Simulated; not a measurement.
# CdAg in the L10 ordering: electron–phonon coupling and resistivity

How good a conductor is CdAg in the L10 ordering when only phonons scatter, and how much computing does the answer need?

Calculated with an electronic-structure code; DFT PBE, scalar-relativistic, plane waves, PAW.

The structure was built from a prototype and need not be the compound's stable phase.

## Step 1: The starting structure

It takes space group P4/mmm (No. 123, tetragonal). Conventional cell: a = 3.014 Å, b = 3.014 Å, c = 4.262 Å, α = 90.00°, β = 90.00°, γ = 90.00°. Nearest to Ag lie 4 Ag at 3.01 Å and 8 Cd at 3.01 Å. Nearest to Cd lie 4 Cd at 3.01 Å and 8 Ag at 3.01 Å. Farther neighbours are not listed.

## Step 2: Relaxation

Lattice constant and positions set the bands and the force constants, so the cell is relaxed first.

input.yaml

```yaml
crystal:
  lattice:
    - [3.01387, 0.0, 0.0]
    - [0.0, 3.01387, 0.0]
    - [0.0, 0.0, 4.2623]
  atoms:
    - { symbol: Ag, position: [0.0, 0.0, 0.0] }
    - { symbol: Cd, position: [0.5, 0.5, 0.5] }
kpoints:
  mp_grid: { grid: [10, 10, 8] }
hamiltonian:
  xc: pbe
scf:
  occupations: { method: gaussian, width: 0.1 }
output:
  forces: true
  stress: true
  eigenvalues: true
relax:
  adjacent_minimum: "off"
  f_tol: 0.005
  max_steps: 80
  cell: { stress_tol: 0.05 }
```

Run with:

```bash
$ dft run input.yaml --threads 4 --pin off --max-ram 8192MiB --backend cpu --events-out ev --progress --plain --runs-dir out
```

Numbers of over 12 decimals in the logs are rounded to 6 here.

Log:

```text
Engine: dft, aarch64-unknown-linux-gnu
Pseudopotentials: kind: paw
Pseudopotential: Ag, paw, valence charge 19, recommended cutoff 420 eV (normal), Ag.paw
Pseudopotential: Cd, paw, valence charge 20, recommended cutoff 420 eV (normal), Cd.paw
Functional definition: PBE
  parameter kappa = 0.804
  parameter beta = 0.066725
  exchange = pbe_x(kappa = kappa, mu = beta*pi^2/3)
  correlation = pbe_c(beta = beta)
Crystal: 2 atoms, lattice volume = 38.716 Å³
Basis set: ecut = 420 eV, 727 PW (Γ), exchange–correlation on 48×48×60 points (8 copies of the dense FFT grid, shifted against one another)
Bands: 24, of which v1, the nominal top of the filled ones, is band 20 counted from 1 (19 counted from 0)
Symmetry: 16 space group operations
Space group: P4/mmm (ITA 123), of the structure as read, at distance tolerance 3.4e-5 Å
k-points: 105 of 800
Non-local potential: Ag, projectors of the file, l = 0: 3, l = 1: 2, l = 2: 2, l = 3: 1
Non-local potential: Cd, projectors of the file, l = 0: 3, l = 1: 2, l = 2: 2, l = 3: 1
PAW form: soft (Blöchl's): semilocal exchange-correlation on the pseudo side does not see the compensation charge
PAW one-centre angular grid: Ag, 590 points (default); XC on 64 Gauss nodes
PAW one-centre angular grid: Cd, 590 points (default); XC on 64 Gauss nodes
Initial density: superposition of atomic densities (neutral atoms: chi_scale 0, normalization atom), corrected by the library's trained network
Initial wavefunctions: pseudopotential atomic-orbital guess
Functional: x = pbe(κ = 0.804, μ = 0.219515), c = pbe(β = 0.066725)
SCF iter   1: F=—  HF=-15845.112135 eV  |F-HF|=—  |Δ(HF+E_count)|=         —  Δρ=9.96e-4  dr2=2.90e-4  ethr=1.77e-3  ⟨swp⟩=5.1  Hψ=9475  notcnv=0
preconditioner: auto → Kerker (q_TF=auto, 2.732 Å⁻¹)  [metal: Δε(μ)=0.045 eV  Ē_g=12.692 eV  σ=0.100 eV  W_gap=0.24  n_scr=14 (ndim 8)  ℏωp=28.6 eV  f_vac=0.000  D(μ)=0.70/eV (n_scr^D=2)]
SCF iter   2: F=—  HF=-15845.112768 eV  |F-HF|=—  |Δ(HF+E_count)|=   6.32e-4  Δρ=6.21e-4  dr2=1.55e-4  ethr=7.43e-7  ⟨swp⟩=3.1  Hψ=5903  notcnv=0
SCF iter   3: F=—  HF=-15845.112782 eV  |F-HF|=—  |Δ(HF+E_count)|=   1.47e-5  Δρ=1.38e-4  dr2=1.42e-5  ethr=3.97e-7  ⟨swp⟩=2.4  Hψ=3415  notcnv=0
SCF iter   4: F=—  HF=-15845.112771 eV  |F-HF|=—  |Δ(HF+E_count)|=   1.10e-5  Δρ=4.23e-5  dr2=1.34e-6  ethr=3.63e-8  ⟨swp⟩=1.6  Hψ=2587  notcnv=0
SCF iter   5: F=—  HF=-15845.112771 eV  |F-HF|=—  |Δ(HF+E_count)|=   2.14e-7  Δρ=1.35e-5  dr2=1.03e-7  ethr=3.45e-9  ⟨swp⟩=2.1  Hψ=3239  notcnv=0
SCF iter   6: F=-15845.112771 eV  HF=-15845.112771 eV  |F-HF|=7.72e-9  |Δ(HF+E_count)|=   1.41e-8  Δρ=8.11e-6  dr2=1.90e-8  ethr=2.56e-10  ⟨swp⟩=5.0  Hψ=8183  notcnv=0
SCF 1 converged in 6 iterations: F = -15845.112771 eV  dr2 = 1.90e-8
  greatest PAW one-centre occupation: 1.000 electrons in one spin orbital (limit 2), on the Ag atom at site 0 (counted from 0), in its partial waves of l = 0
relax step   1: F+E_penalty+E_count = -15845.11277097 eV  Δ(F+E_penalty+E_count) = +0.000e0 eV  max|allowed force component| = 5.438e-29 eV/Å  Δτ_max = 0.0000 Å  P = +0.307 GPa  Ω = 38.716 Å³  (6 SCF iters, dr2 threshold 1.00e-7 eV, accepted)
Crystal: 2 atoms, lattice volume = 38.967 Å³
Basis set: ecut = 420 eV, 751 PW (Γ), exchange–correlation on 48×48×60 points (8 copies of the dense FFT grid, shifted against one another)
Initial density: handed on by an earlier stage of this run
Initial wavefunctions: those handed on with the density
iter 1 solved again at ethr=4.02e-7 eV; its pass at ethr=3.10e-3 eV (dr2=1.57e-4 eV) is discarded
SCF iter   1: F=—  HF=-15845.115346 eV  |F-HF|=—  |Δ(HF+E_count)|=         —  Δρ=7.21e-4  dr2=1.92e-4  ethr=4.02e-7  ⟨swp⟩=2.5  Hψ=14286  notcnv=0
preconditioner: auto → none  [insulator: Δε(μ)=0.103 eV  Ē_g=12.646 eV  σ=0.100 eV  W_gap=0.53  n_scr=14 (ndim 8)  ℏωp=28.5 eV  f_vac=0.000  D(μ)=0.85/eV (n_scr^D=2)  ε∞_Penn≈6.1]
SCF iter   2: F=—  HF=-15845.115332 eV  |F-HF|=—  |Δ(HF+E_count)|=   1.46e-5  Δρ=4.76e-4  dr2=6.94e-5  ethr=4.02e-7  ⟨swp⟩=2.0  Hψ=4043  notcnv=0
SCF iter   3: F=—  HF=-15845.115317 eV  |F-HF|=—  |Δ(HF+E_count)|=   1.49e-5  Δρ=1.85e-4  dr2=9.30e-6  ethr=1.78e-7  ⟨swp⟩=2.0  Hψ=3316  notcnv=0
SCF iter   4: F=—  HF=-15845.115316 eV  |F-HF|=—  |Δ(HF+E_count)|=   6.50e-7  Δρ=6.74e-5  dr2=1.11e-6  ethr=2.39e-8  ⟨swp⟩=2.6  Hψ=3715  notcnv=0
SCF iter   5: F=-15845.115316 eV  HF=-15845.115316 eV  |F-HF|=1.43e-8  |Δ(HF+E_count)|=   1.22e-7  Δρ=1.56e-5  dr2=2.74e-8  ethr=5.13e-10  ⟨swp⟩=5.0  Hψ=10076  notcnv=0
SCF 2 converged in 5 iterations: F = -15845.115316 eV  dr2 = 2.74e-8
relax step   2: F+E_penalty+E_count = -15845.11531614 eV  Δ(F+E_penalty+E_count) = -2.545e-3 eV  max|allowed force component| = 5.206e-29 eV/Å  Δτ_max = 0.0000 Å  P = -0.213 GPa  Ω = 38.967 Å³  energy of the carried Pulay correction = -1.028e-4 eV  (5 SCF iters, dr2 threshold 2.00e-7 eV, accepted)
Crystal: 2 atoms, lattice volume = 38.652 Å³
Basis set: ecut = 420 eV, 757 PW (Γ), exchange–correlation on 48×48×60 points (8 copies of the dense FFT grid, shifted against one another)
iter 1 solved again at ethr=2.46e-6 eV; its pass at ethr=3.10e-3 eV (dr2=9.58e-4 eV) is discarded
SCF iter   1: F=—  HF=-15845.122612 eV  |F-HF|=—  |Δ(HF+E_count)|=         —  Δρ=1.71e-3  dr2=8.70e-4  ethr=2.46e-6  ⟨swp⟩=2.2  Hψ=13885  notcnv=0
preconditioner: auto → Kerker (q_TF=auto, 2.732 Å⁻¹)  [metal: Δε(μ)=0.053 eV  Ē_g=12.675 eV  σ=0.100 eV  W_gap=0.29  n_scr=14 (ndim 8)  ℏωp=28.6 eV  f_vac=0.000  D(μ)=0.78/eV (n_scr^D=2)]
SCF iter   2: F=—  HF=-15845.122473 eV  |F-HF|=—  |Δ(HF+E_count)|=   1.39e-4  Δρ=9.72e-4  dr2=2.63e-4  ethr=2.23e-6  ⟨swp⟩=1.4  Hψ=2574  notcnv=0
SCF iter   3: F=—  HF=-15845.122426 eV  |F-HF|=—  |Δ(HF+E_count)|=   4.74e-5  Δρ=2.99e-4  dr2=3.49e-5  ethr=6.74e-7  ⟨swp⟩=1.8  Hψ=3516  notcnv=0
SCF iter   4: F=—  HF=-15845.122420 eV  |F-HF|=—  |Δ(HF+E_count)|=   5.83e-6  Δρ=8.07e-5  dr2=2.34e-6  ethr=8.95e-8  ⟨swp⟩=2.0  Hψ=3118  notcnv=0
SCF iter   5: F=—  HF=-15845.122420 eV  |F-HF|=—  |Δ(HF+E_count)|=   7.48e-8  Δρ=1.90e-5  dr2=2.04e-7  ethr=6.00e-9  ⟨swp⟩=2.2  Hψ=3500  notcnv=0
SCF iter   6: F=-15845.122420 eV  HF=-15845.122420 eV  |F-HF|=1.51e-8  |Δ(HF+E_count)|=   3.44e-8  Δρ=7.45e-6  dr2=2.36e-8  ethr=5.13e-10  ⟨swp⟩=3.9  Hψ=7340  notcnv=0
SCF 3 converged in 6 iterations: F = -15845.122420 eV  dr2 = 2.36e-8
relax step   3: F+E_penalty+E_count = -15845.12241983 eV  Δ(F+E_penalty+E_count) = -7.104e-3 eV  max|allowed force component| = 1.735e-29 eV/Å  Δτ_max = 0.0000 Å  P = +0.412 GPa  Ω = 38.652 Å³  energy of the carried Pulay correction = +2.993e-5 eV  (6 SCF iters, dr2 threshold 2.00e-7 eV, accepted)
[...]
relax step   4: F+E_penalty+E_count = -15845.13487979 eV  Δ(F+E_penalty+E_count) = -1.246e-2 eV  max|allowed force component| = 1.183e-29 eV/Å  Δτ_max = 0.0000 Å  P = +0.495 GPa  Ω = 38.620 Å³  energy of the carried Pulay correction = +4.621e-5 eV  (5 SCF iters, dr2 threshold 2.00e-7 eV, accepted)
[...]
relax step   5: F+E_penalty+E_count = -15845.13322956 eV  Δ(F+E_penalty+E_count) = +1.650e-3 eV  max|allowed force component| = 9.072e-29 eV/Å  Δτ_max = 0.0000 Å  P = -0.165 GPa  Ω = 38.946 Å³  energy of the carried Pulay correction = -8.454e-5 eV  (6 SCF iters, dr2 threshold 2.00e-7 eV, rejected (line search))
[...]
relax step   6: F+E_penalty+E_count = -15845.13780615 eV  Δ(F+E_penalty+E_count) = -2.926e-3 eV  max|allowed force component| = 3.155e-30 eV/Å  Δτ_max = 0.0000 Å  P = -0.088 GPa  Ω = 38.920 Å³  energy of the carried Pulay correction = -7.593e-5 eV  (9 SCF iters, accepted)
[...]
relax step   7: F+E_penalty+E_count = -15845.13779780 eV  Δ(F+E_penalty+E_count) = +8.342e-6 eV  max|allowed force component| = 7.889e-31 eV/Å  Δτ_max = 0.0000 Å  P = -0.554 GPa  Ω = 39.172 Å³  energy of the carried Pulay correction = -1.811e-4 eV  (5 SCF iters, dr2 threshold 2.00e-7 eV, accepted)
[...]
relax step   8: F+E_penalty+E_count = -15845.13860654 eV  Δ(F+E_penalty+E_count) = -8.087e-4 eV  max|allowed force component| = 0.000e0 eV/Å  Δτ_max = 0.0000 Å  P = +0.046 GPa  Ω = 38.849 Å³  energy of the carried Pulay correction = -4.733e-5 eV  (5 SCF iters, dr2 threshold 2.00e-7 eV, accepted)
[...]
relax step   9: F+E_penalty+E_count = -15845.13860910 eV  Δ(F+E_penalty+E_count) = -2.560e-6 eV  max|allowed force component| = 3.114e-28 eV/Å  Δτ_max = 0.0000 Å  P = -0.002 GPa  Ω = 38.874 Å³  energy of the carried Pulay correction = -5.770e-5 eV  (5 SCF iters, dr2 threshold 1.34e-8 eV, accepted)
Basis set: ecut = 420 eV, 781 PW (Γ), exchange–correlation on 48×48×54 points (8 copies of the dense FFT grid, shifted against one another)
Initial wavefunctions: pseudopotential atomic-orbital guess (no wavefunctions were taken with the density)
iter 1 solved again at ethr=1.06e-8 eV; its pass at ethr=3.10e-3 eV (dr2=4.14e-6 eV) is discarded
SCF iter   1: F=—  HF=-15845.138429 eV  |F-HF|=—  |Δ(HF+E_count)|=         —  Δρ=2.92e-4  dr2=3.10e-6  ethr=1.06e-8  ⟨swp⟩=3.4  Hψ=16493  notcnv=0
preconditioner: auto → Kerker (q_TF=auto, 2.730 Å⁻¹)  [metal: Δε(μ)=0.029 eV  Ē_g=12.624 eV  σ=0.100 eV  W_gap=0.16  n_scr=14 (ndim 8)  ℏωp=28.6 eV  f_vac=0.000  D(μ)=0.62/eV (n_scr^D=2)]
SCF iter   2: F=—  HF=-15845.138499 eV  |F-HF|=—  |Δ(HF+E_count)|=   7.02e-5  Δρ=1.52e-4  dr2=8.55e-7  ethr=7.94e-9  ⟨swp⟩=1.0  Hψ=2550  notcnv=0
SCF iter   3: F=—  HF=-15845.138516 eV  |F-HF|=—  |Δ(HF+E_count)|=   1.65e-5  Δρ=5.72e-6  dr2=5.56e-9  ethr=2.19e-9  ⟨swp⟩=2.1  Hψ=4023  notcnv=0
SCF iter   4: F=—  HF=-15845.138516 eV  |F-HF|=—  |Δ(HF+E_count)|=   2.38e-9  Δρ=2.18e-6  dr2=4.84e-10  ethr=1.43e-11  ⟨swp⟩=2.0  Hψ=4268  notcnv=0
SCF iter   5: F=-15845.138516 eV  HF=-15845.138516 eV  |F-HF|=1.82e-11  |Δ(HF+E_count)|=   1.37e-9  Δρ=3.19e-7  dr2=1.90e-11  ethr=1.00e-12  ⟨swp⟩=4.0  Hψ=11579  notcnv=0
SCF 10 converged in 5 iterations: F = -15845.138516 eV  dr2 = 1.90e-11
relax step  10: F+E_penalty+E_count = -15845.13851573 eV  Δ(F+E_penalty+E_count) = +9.337e-5 eV  max|allowed force component| = 4.090e-28 eV/Å  Δτ_max = 0.0000 Å  P = -0.023 GPa  Ω = 38.874 Å³  stress off target by 2.87e-2 GPa  SCF on the basis re-selected at this cell (its energy is not comparable with the rows above)  (5 SCF iters)
basis re-selected at this cell: Δ(F+E_penalty+E_count) = +9.337e-5 eV, ΔP = -0.021 GPa vs the last step (what re-selecting the basis moved, of the pressure what is left beyond the Pulay correction that the steps carried, after the strain that the cell walked since its last selection, with what the two solves' SCF thresholds leave and, on support functions, any second-order correction that the steps lacked; it is no measure of the basis error at this ecutwfc). The dense FFT grid was sized anew with the basis: this SCF ran on 24×24×27 points, the steps before it on 24×24×30, so part of this shift can come from that change (see relax.cell in the input reference). [rest of the remark cut]
SCF converged after 5 iterations
Free energy (F): -15845.138516 eV
Harris-Foulkes:  -15845.138516 eV  (|F-HF|=1.82e-11)
Internal energy: -15845.135409 eV  (E = F + TS)
E sigma→0 (E₀):  -15845.136963 eV
Entropy (-TS):   -0.003106 eV (-1.553 meV/atom)
Fermi energy:    15.844137 eV
--- Per-component energies (eV) ---
  E_band       = -639.564132
  E_kinetic    = 1031.381716
  E_local      = -5142.076781  (includes V_loc(G=0)·N_el)
  E_nonlocal   = 112.049002
  E_hartree    = 2382.770796
  E_xc         = -361.968146
  E_vxc        = -457.045471  (∫ρ·V_xc dr)
  E_paw        = -7983.878240  (= ΣΔE_a)
  E_vpaw       = -949.414596  (= ΣTr[D̂ρ^β])
  E_aug_tail   = 0.000339  (compensation charges beyond the density's cutoff)
  E_ewald      = -5883.414095
  E_smearing   = -0.003106  (= −TS)
  E_closure    = 0.000000  (closes the sum)
  Σ components = -15845.138516   (vs F -15845.138516, Δ=0.00e0)
--- Forces (eV/Å), atoms counted from 1 ---
  atom   1  Ag     0.00000000     0.00000000     0.00000000
  atom   2  Cd    -0.00000000    -0.00000000     0.00000000
  max |Σ_I F_I| component: 6.08e-28 eV/Å
--- Stress (GPa, compression-positive) ---
       -0.028714      -0.000000      -0.000000
       -0.000000      -0.028714      -0.000000
       -0.000000      -0.000000      -0.011529
  P = ⅓ Tr σ = -0.0230 GPa (-0.230 kbar)
--- Band table (eV; the first three rows and the last of 105) ---
  k-point 0: bands = [... 16 lower, 11.5624, 11.5624, 11.7284, 17.5184, 21.7616, 22.6301, 22.6301, 27.8556]
  k-point 1: bands = [... 16 lower, 11.5097, 11.5097, 11.7203, 16.3070, 22.9215, 22.9215, 23.2569, 27.8587]
  k-point 2: bands = [... 16 lower, 11.3856, 11.3856, 11.7006, 14.3552, 23.7552, 23.7552, 26.0751, 27.9069]
  k-point 104: bands = [... 16 lower, 11.6078, 12.1266, 18.2955, 19.3909, 19.3909, 19.6998, 19.6998, 20.3221]
--- Relaxed structure (9 steps of the walk, 8 accepted, 1 SCFs on fresh bases) ---
  F+E_penalty+E_count = -15845.13851573 eV   max|allowed force component| = 4.090e-28 eV/Å   (the final SCF, on the basis selected at the relaxed cell)
  cell:  # Å, volume = 38.8739 Å³
    - [3.162191, 0, 0.0]
    - [0, 3.162191, 0.0]
    - [0.0, 0.0, 3.887598]
  atoms:
    - { symbol: Ag, position: [0, 0, 0.0] }
    - { symbol: Cd, position: [0.5, 0.5, 0.500000] }
```

The job ended after 11 s (4 threads of Arm Neoverse V2, shared host; peak memory 0.4 GiB).

The steps of the relaxation:

```
step  energy less that of the first step (eV)  largest force component (eV/Å)  pressure (GPa)  volume (Å³)
   1                                   0.0000                          0.0000            0.31        38.72
   2                                  -0.0025                          0.0000           -0.21        38.97
   3                                  -0.0096                          0.0000            0.41        38.65
   4                                  -0.0221                          0.0000            0.50        38.62
   5                                  -0.0205                          0.0000           -0.17        38.95
   6                                  -0.0250                          0.0000           -0.09        38.92
   7                                  -0.0250                          0.0000           -0.55        39.17
   8                                  -0.0258                          0.0000            0.05        38.85
   9                                  -0.0258                          0.0000            0.00        38.87
 10*                                  -0.0257                          0.0000           -0.02        38.87
```

Relaxation steps marked * repeat the geometry before them on a plane-wave basis chosen anew for their cell, so energy and pressure can jump there. Relaxation step 5 was tried and not accepted.

Forces are held to the 16 operations that the run works with; a distortion that breaks them can't arise in this run.

```
conventional cell, symmetrised  before  after  change
                         a (Å)   3.014  3.162  +4.9 %
                         b (Å)   3.014  3.162  +4.9 %
                         c (Å)   4.262  3.888  -8.8 %
              volume (Å³/atom)   19.36  19.44  +0.4 %
```

Final coordinates:

```xyz
2
Lattice="3.1622 0.0000 0.0000 0.0000 3.1622 0.0000 0.0000 0.0000 3.8876" Properties=species:S:1:pos:R:3 pbc="T T T"
Ag    0.0000    0.0000    0.0000
Cd    1.5811    1.5811    1.9438
```

This step gave:

| Item | Value |
| --- | --- |
| pressure | -0.02299 GPa |
| volume per atom | 19.44 Å³ |
| metallic on mesh | yes |
| gap on the k-mesh | 0 eV |

The largest force is now zero by symmetry and the largest stress component 0.029 GPa.

## Step 3: Tight relaxation

No force is left; the cell is relaxed once more with another smearing and tight thresholds.

input.yaml, the sections that differ from step 2:

```yaml
crystal:
  lattice:
    - [3.1621911999, 0.0, 0.0]
    - [0.0, 3.1621911999, 0.0]
    - [0.0, 0.0, 3.8875979441]
  atoms:
    - { symbol: Ag, position: [0.0, 0.0, 0.0] }
    - { symbol: Cd, position: [0.5, 0.5, 0.5] }
scf:
  occupations: { method: methfessel_paxton, width: 0.2 }
relax:
  adjacent_minimum: "off"
  f_tol: 0.001
  max_steps: 60
  cell: { stress_tol: 0.01 }
# kpoints, hamiltonian, output: as in step 2
```

Log:

```text
[the first part of the log is left out]
  E_hartree    = 2382.434203
  E_xc         = -361.973093
  E_vxc        = -457.052263  (∫ρ·V_xc dr)
  E_paw        = -7983.877838  (= ΣΔE_a)
  E_vpaw       = -949.414117  (= ΣTr[D̂ρ^β])
  E_aug_tail   = 0.000339  (compensation charges beyond the density's cutoff)
  E_ewald      = -5883.954945
  E_smearing   = -0.000265  (= −TS)
  E_closure    = -0.000000  (closes the sum)
  Σ components = -15845.137217   (vs F -15845.137217, Δ=0.00e0)
[...]
--- Stress (GPa, compression-positive) ---
       -0.000017       0.000000       0.000000
        0.000000      -0.000017      -0.000000
        0.000000      -0.000000       0.000688
  P = ⅓ Tr σ = 0.0002 GPa (0.002 kbar)
--- Band table (eV; the first three rows and the last of 105) ---
[...]
--- Relaxed structure (3 steps of the walk, 3 accepted, 1 SCFs on fresh bases) ---
[...]
cell:  # Å, volume = 38.8631 Å³
    - [3.161780, 0, 0]
    - [0, 3.161780, 0]
    - [0, 0, 3.887537]
  atoms:
    - { symbol: Ag, position: [0, 0, 0] }
    - { symbol: Cd, position: [0.5, 0.5, 0.5] }
```

The job ended after 4.2 s (4 threads; peak memory 0.4 GiB; 15 s of CPU time).

Little changed from the start: no atom moved by 0.005 Å and no cell edge by 0.1 %.

This step gave:

| Item | Value |
| --- | --- |
| pressure | 2.18e-4 GPa |
| volume per atom | 19.43 Å³ |

The largest force is now zero by symmetry and the largest stress component 6.9e-4 GPa, small enough for phonons.

[end of part 1 of 4]

[Logs are printed without paths, hosts, clocks, repeated set-up lines and the standing remarks that a program may print on its own settings, such as how far it seeks lower states.]

[Hosts, paths, dates, database ids (printed as entryN), source tags and the programs' standing remarks are cut or masked in the printed files.]
